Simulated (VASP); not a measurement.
TcS2:

```xyz
3
Lattice="1.8329 1.0582 5.5416 -1.8329 1.0582 5.5416 0.0000 -2.1165 5.5416" Properties=species:S:1:pos:R:3 pbc="T T T"
Tc    0.0000    0.0000    0.0000
S     0.0000    0.0000    4.1894
S     0.0000    0.0000   12.4353
```

The cell was built by a generator and needn't be a form met in nature.

Base run:

| Quantity | Value |
| --- | --- |
| Program | VASP 6.6.1 |
| Functional | LDA |
| Potentials or basis | VASP PAW LDA potentials, release 64 (Tc_pv, S) |
| Cutoff | 520 eV |
| k mesh | 6 × 6 × 6 |
| Occupations | gaussian, width 0.05 eV |
| Spin | collinear spin, ferromagnetic start |
| Starting moments | [0.5, 0.0, 0.0] μB |
| Hubbard terms | Tc d U = 6 eV |

Its results: pressure -7.8 GPa; site moments Tc +3.11; S -0.08 μB; largest force 0.710 eV/Å.

**Question.** The run is repeated on the same cell with these changes: further incar settings from ALGO = Normal; EDIFF = 1e-07 to ALGO = Normal; EDIFF = 1e-06; fixed moment from none to 4 μB. What comes out?

**Answer.** Pressure -3.7 GPa; site moments Tc +3.46; S +0.11 μB; largest force 0.145 eV/Å.

Caveats: the moment is held away from its start (some runs); the total moment is fixed, so each spin has its own Fermi level (some runs).

Of two timed runs behind this (LDA+U single point; inputs of 3 atoms), the shorter took 2.1 min of wall time and the longer 3.3 min, on one MPI rank of Intel Xeon Platinum 8375C (Ice Lake). Launch command: `mpirun -np 1 vasp_std > vasp.out`. The hosts were shared with other jobs, which can slow a run.
